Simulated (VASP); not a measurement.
# KCl (Fm-3m) in VASP: further runs

Runs on KCl. Level: PBE. Tasks: single point.

All numbers are computed with VASP 6.6.1; they aren't measurements. Logs are shortened: lines on timing, memory, paths and dates and some standing lists are left out, and cuts for length are marked.

**Experimental background.**

A printed reference work, monograph reports, for a bulk crystal of KCl: band gap 8.68 eV.

The runs below are set against these values where they give the same quantity.

## 1. The cell of the first run

It takes space group Fm-3m (No. 225, cubic). Conventional cell: a = 6.293 Å, b = 6.293 Å, c = 6.293 Å, α = 90.00°, β = 90.00°, γ = 90.00°. K (site symmetry m-3m) has 6 Cl at 3.15 Å within 4.1 Å. Cl (site symmetry m-3m) has 6 K at 3.15 Å within 4.1 Å.

## 2. Single point, PBE

File INCAR:

```
SYSTEM = KCl
ALGO = Normal
EDIFF = 1E-6
ENCUT = 500
GGA = PE
GGA_COMPAT = .FALSE.
ISIF = 2
ISMEAR = 0
LASPH = .TRUE.
LCHARG = .FALSE.
LREAL = .FALSE.
LWAVE = .FALSE.
NBANDS = 15
NELM = 120
PREC = Accurate
SIGMA = 0.01
```

File KPOINTS:

```
k-points
0
G
  5 5 5
  0 0 0
```

File POSCAR:

```
KCl
1.0
    0.0000000000      3.1464700000      3.1464700000
    3.1464700000      0.0000000000      3.1464700000
    3.1464700000      3.1464700000      0.0000000000
K Cl
1 1
Direct
    0.0000000000      0.0000000000      0.0000000000
    0.5000000000      0.5000000000      0.5000000000
```

Potentials or basis: VASP PAW PBE potentials, release 64 (K_sv, Cl).

The run is started by

```
cat potpaw_PBE.64/K_sv/POTCAR potpaw_PBE.64/Cl/POTCAR > POTCAR
mpirun -np 1 vasp_std > vasp.out
```

OUTCAR:

```text
SYSTEM = KCl
   EDIFF = 1E-6
   ENCUT = 500
   GGA = PE
   ISIF = 2
   ISMEAR = 0
   LASPH = .TRUE.
   LREAL = .FALSE.
   NELM = 120
   PREC = Accurate

 ion  position               nearest neighbor table
   1  0.000  0.000  0.000-   2 3.15   2 3.15   2 3.15   2 3.15   2 3.15   2 3.15
   2  0.500  0.500  0.500-   1 3.15   1 3.15   1 3.15   1 3.15   1 3.15   1 3.15

  LATTYP: Found a face centered cubic cell.
 ALAT       =     6.2929400000

  Lattice vectors:

 A1 = (   0.0000000000,   3.1464700000,   3.1464700000)
 A2 = (   3.1464700000,   0.0000000000,   3.1464700000)
 A3 = (   3.1464700000,   3.1464700000,   0.0000000000)

Analysis of symmetry for initial positions (statically):
=====================================================================
 Subroutine PRICEL returns:
 Original cell was already a primitive cell.

 Routine SETGRP: Setting up the symmetry group for a
 face centered cubic supercell.

 Subroutine GETGRP returns: Found 48 space group operations
 (whereof 48 operations were pure point group operations)
 out of a pool of 48 trial point group operations.

The static configuration has the point symmetry O_h .

Analysis of symmetry for dynamics (positions and initial velocities):
=====================================================================
 Subroutine PRICEL returns:
 Original cell was already a primitive cell.

 Routine SETGRP: Setting up the symmetry group for a
 face centered cubic supercell.

 Subroutine GETGRP returns: Found 48 space group operations
 (whereof 48 operations were pure point group operations)
 out of a pool of 48 trial point group operations.

The dynamic configuration has the point symmetry O_h .

 Subroutine INISYM returns: Found 48 space group operations
 (whereof 48 operations are pure point group operations),
 and found     1 'primitive' translations

----------------------------------------------------------------------------------------

                                     Primitive cell

  volume of cell :      62.3018

  direct lattice vectors                    reciprocal lattice vectors
     0.000000000  3.146470000  3.146470000    -0.158908237  0.158908237  0.158908237
     3.146470000  0.000000000  3.146470000     0.158908237 -0.158908237  0.158908237
     3.146470000  3.146470000  0.000000000     0.158908237  0.158908237 -0.158908237

  length of vectors
     4.449780548  4.449780548  4.449780548     0.275237140  0.275237140  0.275237140

  position of ions in fractional coordinates (direct lattice)
     0.000000000  0.000000000  0.000000000
     0.500000000  0.500000000  0.500000000

  ion indices of the primitive-cell ions
   primitive index   ion index
                 1           1
                 2           2

----------------------------------------------------------------------------------------

 KPOINTS: k-points

Automatic generation of k-mesh.
 Grid dimensions read from file:
 generate k-points for:    5    5    5

 Generating k-lattice:

  Cartesian coordinates                     Fractional coordinates (reciprocal lattice)
    -0.031781647  0.031781647  0.031781647     0.200000000  0.000000000  0.000000000
     0.031781647 -0.031781647  0.031781647     0.000000000  0.200000000  0.000000000
     0.031781647  0.031781647 -0.031781647     0.000000000  0.000000000  0.200000000

  Length of vectors
     0.055047428  0.055047428  0.055047428

  Shift w.r.t. Gamma in fractional coordinates (k-lattice)
     0.000000000  0.000000000  0.000000000

 Subroutine IBZKPT returns following result:
 ===========================================

 Found     10 irreducible k-points:

 Following reciprocal coordinates:
            Coordinates               Weight
  0.000000  0.000000  0.000000      1.000000
  0.200000  0.000000  0.000000      8.000000
  0.400000  0.000000  0.000000      8.000000
  0.200000  0.200000  0.000000      6.000000
  0.400000  0.200000  0.000000     24.000000
 -0.400000  0.200000  0.000000     24.000000
 -0.200000  0.200000  0.000000     12.000000
  0.400000  0.400000  0.000000      6.000000
 -0.400000  0.400000  0.000000     12.000000
 -0.400000  0.400000  0.200000     24.000000
   k-points           NKPTS =     10   k-points in BZ     NKDIM =     10   number of bands    NBANDS=     15
   number of dos      NEDOS =    301   number of ions     NIONS =      2
   total plane-waves  NPLWV =  32768
   dimension x,y,z NGX =    32 NGY =   32 NGZ =   32
   dimension x,y,z NGXF=    64 NGYF=   64 NGZF=   64
   ions per type =               1   1
   NGX,Y,Z   is equivalent  to a cutoff of  11.96, 11.96, 11.96 a.u.
   NGXF,Y,Z  is equivalent  to a cutoff of  23.91, 23.91, 23.91 a.u.
 SYSTEM =  KCl
   PREC   = accura    normal or accurate (medium, high low for compatibility)
   ISTART =      0    job   : 0-new  1-cont  2-samecut
   ICHARG =      2    charge: 1-file 2-atom 10-const
   ISPIN  =      1    spin polarized calculation?
   LNONCOLLINEAR =      F non collinear calculations
   LSORBIT =      F    spin-orbit coupling
   LASPH  =      T    aspherical Exc in radial PAW
   ENCUT  =  500.0 eV  36.75 Ry    6.06 a.u.   8.11  8.11  8.11*2*pi/ulx,y,z
   NELM   =    120;   NELMIN=  2; NELMDL= -5     # of ELM steps
   EDIFF  = 0.1E-05   stopping-criterion for ELM
   LREAL  =      F    real-space projection
   EDIFFG = 0.1E-04   stopping-criterion for IOM
   NSW    =      0    number of steps for IOM
   IBRION =     -1    ionic relax: 0-MD 1-quasi-New 2-CG
   NFREE  =      0    steps in history (QN), initial steepest desc. (CG)
   ISIF   =      2    stress and relaxation
   ISYM   =      2    0-nonsym 1-usesym 2-fastsym
   POTIM  = 0.5000    time-step for ionic-motion
   TEBEG  =    0.0;   TEEND  =   0.0 temperature during run
   PSTRESS=    0.0 pullay stress
   NELECT =      16.0000    total number of electrons
   NUPDOWN=      -1.0000    fix difference up-down
   EMIN   =  10.00;   EMAX   =-10.00  energy-range for DOS
   EFERMI =   0.00;   METHOD = LEGACY
   ISMEAR =     0;   SIGMA  =   0.01  broadening in eV -4-tet -1-fermi 0-gaus
   EFERMI_NEDOS =   21; number of points for ismear=-14 and -15
   IALGO  =     38    algorithm
   IMIX   =      4    mixing-type and parameters
     AMIX     =   0.40;   BMIX     =  1.00
     AMIX_MAG =   1.60;   BMIX_MAG =  1.00
  volume/ion in A,a.u.               =      31.15       210.22
  Fermi-wavevector in a.u.,A,eV,Ry     =   1.040594  1.966437 14.732871  1.082835
  Thomas-Fermi vector in A             =   2.175177
   LORBIT       =      0    0 simple, 1 ext, 2 COOP (PROOUT), +10 PAW based schemes
   GGA     = PE    functional components
   LHFCALC =     F    Hartree Fock is set to
   AEXX    =    0.0000 exact exchange contribution
   IVDW    =     0    specifies the selected vdW correction
   LEPSILON=     F    determine dielectric tensor
   LRPA    =     F    only Hartree local field effects (RPA)
 non-spin polarized calculation
 Gauss-broadening in eV      SIGMA  =   0.01
  energy-cutoff  :      500.00
  volume of cell :       62.30
 maximum number of plane-waves:      1596
   NGX = 17   NGY = 17   NGZ = 17

 number of electron      16.0000001 magnetization

 Free energy of the ion-electron system (eV)
  ---------------------------------------------------
  ext. energy  EPLUGINS =         0.00000000
  ---------------------------------------------------
  free energy    TOTEN  =        -6.80368668 eV

  energy without entropy =       -6.80368668  energy(sigma->0) =       -6.80368668

 E-fermi :  -1.7573     XC(G=0):  -7.5392

 val. band max:       -1.8419786721   @ k =   0.0000   0.0000   0.0000
 cond. band min:       3.3444757374   @ k =   0.0000   0.0000   0.0000
 fundamental gap:      5.1864544096
 Fermi energy:        -1.7572692107

 k-point     1 :       0.0000    0.0000    0.0000
  band No.  band energies     occupation
      1     -29.0402      2.00000
      2     -13.9599      2.00000
      3     -12.5008      2.00000
      4     -12.5008      2.00000
      5     -12.5008      2.00000
      6      -1.8420      2.00000
      7      -1.8420      2.00000
      8      -1.8420      2.00000
      9       3.3445      0.00000
     10       6.5387      0.00000
     11       6.5387      0.00000
     12       6.5387      0.00000
     13       7.4152      0.00000
     14       7.4152      0.00000
     15      11.1396      0.00000

 k-point     2 :       0.2000    0.0000    0.0000
  band No.  band energies     occupation
      1     -29.0366      2.00000
      2     -14.0301      2.00000
      3     -12.5041      2.00000
      4     -12.5041      2.00000
      5     -12.4121      2.00000
      6      -2.2641      2.00000
      7      -1.9593      2.00000
      8      -1.9593      2.00000
      9       4.2182      0.00000
     10       6.3369      0.00000
     11       7.0291      0.00000
     12       7.0291      0.00000
     13       7.9423      0.00000
     14       7.9423      0.00000
     15      12.1266      0.00000

 k-point     3 :       0.4000    0.0000    0.0000
  band No.  band energies     occupation
      1     -29.0306      2.00000
      2     -14.1300      2.00000
      3     -12.5093      2.00000
      4     -12.5093      2.00000
      5     -12.2813      2.00000
      6      -2.8127      2.00000
      7      -2.1373      2.00000
      8      -2.1373      2.00000
      9       5.5556      0.00000
     10       6.5990      0.00000
     11       8.2735      0.00000
     12       8.2735      0.00000
     13       9.1448      0.00000
     14       9.1448      0.00000
     15      10.5647      0.00000
[... 91 lines left out ...]
 k-point     9 :      -0.4000    0.4000    0.0000
  band No.  band energies     occupation
      1     -29.0266      2.00000
      2     -13.9302      2.00000
      3     -12.6263      2.00000
      4     -12.5450      2.00000
      5     -12.4786      2.00000
      6      -2.4378      2.00000
      7      -2.2954      2.00000
      8      -2.1120      2.00000
      9       5.1961      0.00000
     10       7.1541      0.00000
     11       7.4927      0.00000
     12       8.4231      0.00000
     13       8.8448      0.00000
     14       9.4730      0.00000
     15      10.4931      0.00000

 k-point    10 :      -0.4000    0.4000    0.2000
  band No.  band energies     occupation
      1     -29.0273      2.00000
      2     -13.9870      2.00000
      3     -12.5797      2.00000
      4     -12.5708      2.00000
      5     -12.4066      2.00000
      6      -2.5186      2.00000
      7      -2.2237      2.00000
      8      -2.2165      2.00000
      9       5.7904      0.00000
     10       6.4436      0.00000
     11       7.6776      0.00000
     12       8.4976      0.00000
     13       9.3763      0.00000
     14       9.3944      0.00000
     15      10.2280      0.00000

------------------------ aborting loop because EDIFF is reached ----------------------------------------

  FORCE on cell =-STRESS in cart. coord.  units (eV):
  Direction    XX          YY          ZZ          XY          YZ          ZX
  --------------------------------------------------------------------------------------
  -------------------------------------------------------------------------------------
  Total        0.3013150      0.3013150      0.3013150      0.0000000      0.0000000     -0.0000000
  in kB        7.7487304      7.7487304      7.7487304      0.0000000      0.0000000     -0.0000000
  external PRESSURE =       7.7487304 kB  Pullay stress =       0.0000000 kB

 VOLUME and BASIS-vectors are now :
 -----------------------------------------------------------------------------
  energy-cutoff  :      500.00
  volume of cell :       62.30
      direct lattice vectors                 reciprocal lattice vectors
     0.000000000  3.146470000  3.146470000    -0.158908237  0.158908237  0.158908237
     3.146470000  0.000000000  3.146470000     0.158908237 -0.158908237  0.158908237
     3.146470000  3.146470000  0.000000000     0.158908237  0.158908237 -0.158908237

 POSITION                                       TOTAL-FORCE (eV/Angst)
 -----------------------------------------------------------------------------------
      0.00000      0.00000      0.00000        -0.000000      0.000000     -0.000000
      3.14647      3.14647      3.14647         0.000000     -0.000000      0.000000
 -----------------------------------------------------------------------------------
    total drift:                                0.000000     -0.000000     -0.000000

  FREE ENERGIE OF THE ION-ELECTRON SYSTEM (eV)
  ---------------------------------------------------
  free  energy   TOTEN  =        -6.8036866801 eV

  energy  without entropy=       -6.8036866801  energy(sigma->0) =       -6.80368668
```

Wall time 12 s (1 thread of Intel Xeon Platinum 8259CL at 2.50GHz (Skylake/Cascade Lake), shared host); peak memory 0.17 GiB.

Results:

| Property | Result |
| --- | --- |
| Free energy | -6.8037 eV |
| Pressure | 0.8 GPa |
| Band gap on the k mesh | 5.19 eV |

## 3. Single point, PBE

File INCAR:

```
PREC     = Accurate       # precision mode
ENCUT    = 500            # plane-wave cutoff, eV
EDIFF    = 1E-6           # SCF threshold, eV
ISMEAR   = 0              # smearing method
SIGMA    = 0.01           # smearing width, eV
LREAL    = F              # projectors in reciprocal space
LASPH    = T              # aspherical terms in the spheres
NELM     = 120            # most SCF steps
ALGO     = Normal         # electronic algorithm
ISIF     = 2              # what is computed and relaxed
LWAVE    = F              # write WAVECAR
LCHARG   = F              # write CHGCAR
GGA      = PE             # functional
NBANDS   = 15             # bands
GGA_COMPAT= F
```

File KPOINTS:

```
regular mesh
0
Gamma
  5 5 5
```

POSCAR is that of step 2.

Potentials or basis: VASP PAW PBE potentials, release 64 (K_sv, Cl).

The run is started by

```
cat potpaw_PBE.64/K_sv/POTCAR potpaw_PBE.64/Cl/POTCAR > POTCAR
mpirun -np 1 vasp_std > vasp.out
```

Wall time 14 s (1 thread of Intel Xeon Platinum 8259CL at 2.50GHz (Skylake/Cascade Lake), shared host); peak memory 0.16 GiB.

It converged, with:

```
Free energy            : -6.8037 eV
Pressure               : 0.8 GPa
Band gap on the k mesh : 5.19 eV
```

Levels at points of the mesh, in eV from the valence-band top:
| k point | band 6 | band 7 | band 8 | band 9 | band 10 | band 11 |
| --- | --- | --- | --- | --- | --- | --- |
| (0.00, 0.00, 0.00) | 0.00 | 0.00 | 0.00 | 5.19 | 8.38 | 8.38 |

## 4. How close it comes

Step 2. Against the measured gap of KCl, 8.68 eV (a printed reference work, monograph), the calculated 5.19 eV is off by -3.49 eV. The value is that of PBE, without temperature or zero-point motion. Semilocal functionals fall short of measured gaps as a rule.

Step 3. Against the measured gap of KCl, 8.68 eV (a printed reference work, monograph), the calculated 5.19 eV is off by -3.49 eV. The value is that of PBE, without temperature or zero-point motion. Semilocal functionals fall short of measured gaps as a rule.
